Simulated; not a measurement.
# Equation of state of iron, omega (AlB2-type)

Computed with an electronic-structure code, DFT, r2SCAN, plane waves (500 eV) with PAW, scalar-relativistic. (PAW data from PBE, frozen cores regenerated.)

The cell is scaled uniformly from the relaxed one, with fractional coordinates and shape fixed. Energies are extrapolated to zero smearing, pressures are those at the given smearing. Magnetic state: spin not included. It is not the lowest magnetic state of this structure.

```json
{"V (Å³/atom)": "8.863", "E − E₀ (meV/atom)": "170.7", "P (GPa)": "52.23"}
{"V (Å³/atom)": "9.266", "E − E₀ (meV/atom)": "68.8", "P (GPa)": "30.81"}
{"V (Å³/atom)": "9.668", "E − E₀ (meV/atom)": "15.1", "P (GPa)": "13.69"}
{"V (Å³/atom)": "10.071", "E − E₀ (meV/atom)": "0.0", "P (GPa)": "-0.02"}
{"V (Å³/atom)": "10.474", "E − E₀ (meV/atom)": "15.9", "P (GPa)": "-10.99"}
{"V (Å³/atom)": "10.877", "E − E₀ (meV/atom)": "56.5", "P (GPa)": "-19.76"}
{"V (Å³/atom)": "11.280", "E − E₀ (meV/atom)": "116.9", "P (GPa)": "-26.75"}
```

Fit a third-order Birch-Murnaghan equation.

V₀ = 10.05 Å³/atom, B₀ = 309 GPa, B₀′ = 4.5.

Timing: 7 timed runs behind this (r2SCAN equation of state; inputs of 3 atoms) took 25 to 39 s of wall time each (median 32 s), on one thread of Intel Xeon Platinum 8259CL (Skylake/Cascade Lake). The hosts were shared with other jobs. The program was a development build.
